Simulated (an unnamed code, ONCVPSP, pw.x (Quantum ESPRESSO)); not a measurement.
# Equation-of-state test of one ONCV potential (zirconium (Zr))

* Element: zirconium (Zr)
* Generator: ONCVPSP 4.0.1
* Type: optimised norm-conserving Vanderbilt (ONCV)
* Functional: PBE
* Relativity: scalar-relativistic
* Frozen core: [Ar] 3d10
* Valence charge: 12
* Reference configuration: 4s2 4p6 4d2 5s2
* Partial waves: 4s+5s: rc 1.95 bohr, ncon 3, nbas 6, qcut 6.4 1/bohr, 2 projectors; 4p: rc 2.10 bohr, ncon 4, nbas 8, qcut 8 1/bohr, 1 projector; 4d: rc 2.65 bohr, ncon 5, nbas 10, qcut 6.6 1/bohr, 2 projectors, debl 1.6 Ha
* Local potential: polynomial inside 1.90 bohr (lpopt 5, dvloc0 2 Ha)
* Core correction: Teter function fitted to the true core (icmod 2), fcfact 0.55

Crystal test: bcc Zr in pw.x 7.5, no spin, 13³ k-points, Fermi–Dirac smearing 0.01 Ry, cutoffs 50/200 Ry. The reference is all-electron LAPW (unnamed code) with the same functional, mesh and smearing; V0 and B0 come from Birch–Murnaghan fits to the pressures at five volumes. Errors are pseudo minus all-electron; Δ is the rms difference of the E(V) curves that follow from these fits, minima aligned, over ±6 % about the mean V0. Mesh and smearing are coarse, so the numbers serve the comparison and aren't converged zero-temperature values; the lattice is a test structure that the element need not adopt.

All-electron: a0 = 3.582 Å (V0 = 22.98 Å³/atom), B0 = 86.4 GPa.

How far does the potential miss the all-electron equation of state?

mean pressure error (GPa): +0.40; a0 (Å): 3.588; a0 error (%): +0.15; B0 error (%): +0.5; Δ (meV/atom): 2.0.

| V (Å³/atom) | P all-electron (GPa) | P pseudo (GPa) |
| --- | --- | --- |
| 21.920 | 4.41 | 4.91 |
| 22.497 | 1.91 | 2.35 |
| 23.074 | -0.34 | 0.04 |
| 23.651 | -2.37 | -2.01 |
| 24.228 | -4.19 | -3.86 |

At the middle volume, how do free energy and pressure move when the wave cutoff is lowered (ecutrho kept at four times it)?

```csv
cutoff (Ry),shift of F (meV/atom),shift of P (GPa)
22,+481.5,-12.48
30,+47.6,-1.87
40,+3.3,-0.13
```

The 8 pw.x runs together took about 73 s on one core of a shared server CPU.
